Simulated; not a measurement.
The cell of TmB4 is invented: random cell by space group and Wyckoff sites (Cmmm, No. 65). The dimensions are guesses.

```
Tm B
1.0
     2.77061   -3.33369    0.00000
     2.77061    3.33369    0.00000
     0.00000    0.00000    7.19008
Tm B
2 8
Cartesian
  2.7706 0.0000 3.5950
  0.0000 0.0000 3.5950
  1.3853 1.6668 6.2396
  1.3853 -1.6668 0.9504
  1.3853 1.6668 0.9504
  1.3853 -1.6668 6.2396
  0.9959 -0.8500 0.0000
  4.5453 0.8500 0.0000
  0.9959 0.8500 0.0000
  4.5453 -0.8500 0.0000
```

The calculation used an electronic-structure code, DFT PBE, scalar-relativistic, plane waves, PAW, and for the lanthanide a 4f-in-core norm-conserving potential. Cutoff 690 eV, Gaussian smearing, Γ-centred meshes. Cell and atoms relax first on a coarse mesh, the cell is then made exact in the group found at 0.06 to 0.08 Å, and last on a converged mesh; the steps can't lower the symmetry of their start. No spin polarisation.

A guess keeps its type if space group and coordination stay and the shape of the cell changes little (axis ratios within about 15 %, angles within 6°); the volume may change.

Q: Does it keep its structure type, or change into something else?

A: It doesn't keep its type. The symmetry goes from Cmmm (No. 65) to Pmmm (No. 47), and the primitive cell from 10 to 5 atoms. The volume per atom shrinks by 16.9 %, from 13.3 to 11.0 Å³. The shortest distance goes from 1.31 Å (B–B) to 1.58 Å (B–B). Counting neighbours within 15 % of an atom's shortest distance, the start has B 2, Tm 2 and the end B 3/4, Tm 16. In detail, at the end around Tm lie 8 B at 2.65 Å and 8 B at 2.91 Å; B on a site of symmetry mm2 has 1 B at 1.58 Å, 2 B at 1.67 Å and 4 Tm at 2.65 Å; B on a site of symmetry m2m has 2 B at 1.67 Å, 1 B at 1.79 Å, 1 B at 1.91 Å and 4 Tm at 2.91 Å.

```
Tm B
1.0
     3.44235    0.00000    0.00000
     0.00000    3.70086    0.00000
     0.00000    0.00000    4.33005
Tm B
1 4
Direct
  0.00000 0.00000 0.50000
  0.50000 0.50000 0.68226
  0.50000 0.50000 0.31774
  0.50000 0.75809 0.00000
  0.50000 0.24191 0.00000
```

The last run used a 10×8×8 mesh (in the run's order of axes) for its 5-atom cell and Gaussian smearing of 0.10 eV. A later test with randomly moved atoms came back to the same energy, though modes that don't fit the test's cell weren't probed.

The lanthanide is trivalent by construction, without f bands, f moments or other valences.

In counts of neighbours, a slash parts the counts of unlike sites.

Timing: 3 of the runs behind this (inputs of 5 to 10 atoms; 1 unconverged or failed) lasted 54 s to 2.2 min of wall time each, on one thread of Intel Xeon Platinum 8375C (Ice Lake). Launch command: `dft run input.yaml --threads 1 --pin off --max-ram 2816MiB --backend cpu --events-out ev --progress --plain --runs-dir out`. The hosts were shared, and the program was a development build.
